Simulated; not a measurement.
The calculation used an electronic-structure code, DFT PBE, scalar-relativistic, plane waves, PAW. Settings: cutoff 420 eV, Γ-centred meshes spaced at most about 0.3 Å⁻¹, and about 0.25 Å⁻¹ or finer for metals (2π included), Gaussian smearing. No spin polarisation.

Each guess is relaxed in cell and atoms at zero pressure, on a coarse mesh first where it starts far from rest and then on a converged one. The steps can't lower the symmetry of the start, but it can rise. Energies are static (0 K, no zero-point motion).

Two unrelaxed guesses for ZrIn2S2:

A.

```cif
data_structure
_symmetry_space_group_name_H-M 'P4/mmm'
_symmetry_Int_Tables_number 123
_cell_length_a 4.2645
_cell_length_b 4.2645
_cell_length_c 7.1861
_cell_angle_alpha 90.000
_cell_angle_beta 90.000
_cell_angle_gamma 90.000
_cell_volume 130.69
loop_
_atom_site_label
_atom_site_type_symbol
_atom_site_symmetry_multiplicity
_atom_site_Wyckoff_symbol
_atom_site_fract_x
_atom_site_fract_y
_atom_site_fract_z
_atom_site_occupancy
Zr1 Zr 1 c 0.50000 0.50000 0.00000 1
In1 In 2 h 0.50000 0.50000 0.31242 1
S1 S 2 f 0.50000 0.00000 0.00000 1
```

B.

```cif
data_structure
_symmetry_space_group_name_H-M 'P6/mmm'
_symmetry_Int_Tables_number 191
_cell_length_a 4.0832
_cell_length_b 4.0832
_cell_length_c 7.6501
_cell_angle_alpha 90.000
_cell_angle_beta 90.000
_cell_angle_gamma 120.000
_cell_volume 110.46
loop_
_atom_site_label
_atom_site_type_symbol
_atom_site_symmetry_multiplicity
_atom_site_Wyckoff_symbol
_atom_site_fract_x
_atom_site_fract_y
_atom_site_fract_z
_atom_site_occupancy
Zr1 Zr 1 b 0.00000 0.00000 0.50000 1
In1 In 2 e 0.00000 0.00000 0.84735 1
S1 S 2 d 0.33333 0.66667 0.50000 1
```

Question: Do they relax into the same structure? If not, which is lower?

Answer: No. A ends lower, by 52 meV/atom. A: P4/mmm at 26.1 Å³/atom → P4/mmm at 44.1 Å³/atom; B: P6/mmm at 22.1 Å³/atom → P6/mmm at 33.3 Å³/atom. Counting S atoms around In and Zr (those within 1.25 times the shortest such distance or 1.15 times the sum of covalent radii, 1.27 where that leaves under three; the shortest distance is added where it exceeds 1.18 times the sum of covalent radii), the end of A has Zr 4, In 4 from 3.9 Å and the end of B has Zr 6, In 6 from 4.1 Å. End of A. Conventional cell: a = 4.942 Å, c = 9.022 Å. Around Zr lie 4 S at 2.47 Å and 2 In at 2.99 Å; In is surrounded by 1 Zr at 2.99 Å and 1 In at 3.04 Å; around S lie 2 Zr at 2.47 Å. End of B. Conventional cell: a = 4.599 Å, c = 9.075 Å. Zr has 6 S at 2.66 Å and 2 In at 3.08 Å; around In lie 1 In at 2.92 Å and 1 Zr at 3.08 Å; S has 3 Zr at 2.66 Å and 3 S at 2.66 Å.

Ends held by symmetry can be saddle points. Neither end is the lowest form computed: that has space group P-3m1 (No. 164) and lies 0.67 eV/atom below the better end. Some candidate types were left out of the draw beforehand, so a known form may be missing.
